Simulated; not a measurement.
All numbers below come from DFT PBE, scalar-relativistic, plane waves, PAW. All cells share a 420 eV cutoff and Γ-centred k meshes spaced about 0.3 Å⁻¹ or finer (0.25 for metals, 2π included). No spin polarisation.

All energies are static (0 K, no zero-point motion).

Compare these two cells of Si4Ge2Ir, each relaxed at this level.

A.

```
Si Ge Ir
1.0
     3.92729    0.00000    0.00000
    -1.96365    3.40114    0.00000
     0.00000    0.00000   10.68790
Si Ge Ir
4 2 1
Cartesian
  0.0000 2.2674 7.8850
  0.0000 2.2674 2.9645
  0.0000 0.0000 5.4991
  0.0000 0.0000 10.3166
  1.9636 1.1337 4.1340
  0.0000 2.2674 0.5481
  0.0000 0.0000 7.8559
```

B.

```
Si Ge Ir
1.0
     4.13691    0.00000    0.00000
     0.00000    4.13691    0.00000
     0.00000    0.00000    8.10643
Si Ge Ir
4 2 1
Cartesian
  0.0000 2.0685 6.7138
  2.0685 0.0000 6.7138
  0.0000 2.0685 1.3926
  2.0685 0.0000 1.3926
  0.0000 0.0000 5.2833
  0.0000 0.0000 2.8232
  2.0685 2.0685 0.0000
```

Problem. Which would you expect to be lower, and how large is the difference?

Solution. B is lower, by 130 meV/atom. A has space group P3m1 (No. 156), 20.4 Å³/atom and no gap on its mesh; B has space group P4/mmm (No. 123), 19.8 Å³/atom and no gap. Counting Ir or Si atoms around Ge (for each partner element, those within 1.25 times its shortest distance or 1.15 times the sum of covalent radii, where it is the nearest in units of that sum or under 1.3; a slash parts the counts of unlike sites), A has Ge 4/6 and B has Ge 4. B holds Ge–Ge pairs (shortest 2.46 Å); in A the shortest Ge–Ge distance is 3.93 Å. Both come from trial cells of a structure search.

Spin–orbit coupling, which can matter for Ir, is left out. Trial moments fell under 0.15 μB along the way in P3m1 and P4/mmm; another start might hold them. With atoms moved at random, B came back. A had no clear such test and can be a saddle point.

Wall times, where recorded: PBE single point (2 runs, 7 atoms), 20 to 31 s each on one thread; PBE cell relaxation (2 runs, 7 atoms), 2 to 5.3 min each on one thread; PBE phonon run, 8.6 min on 3 threads. They ran on Intel Xeon Platinum 8259CL (Skylake/Cascade Lake). Launch command of the longest: `dft run input.yaml --threads 3 --pin off --max-ram 7680MiB --backend cpu --events-out ev --progress --plain --runs-dir out`. This isn't a like-for-like benchmark. The hosts were shared, and the program was a development build.
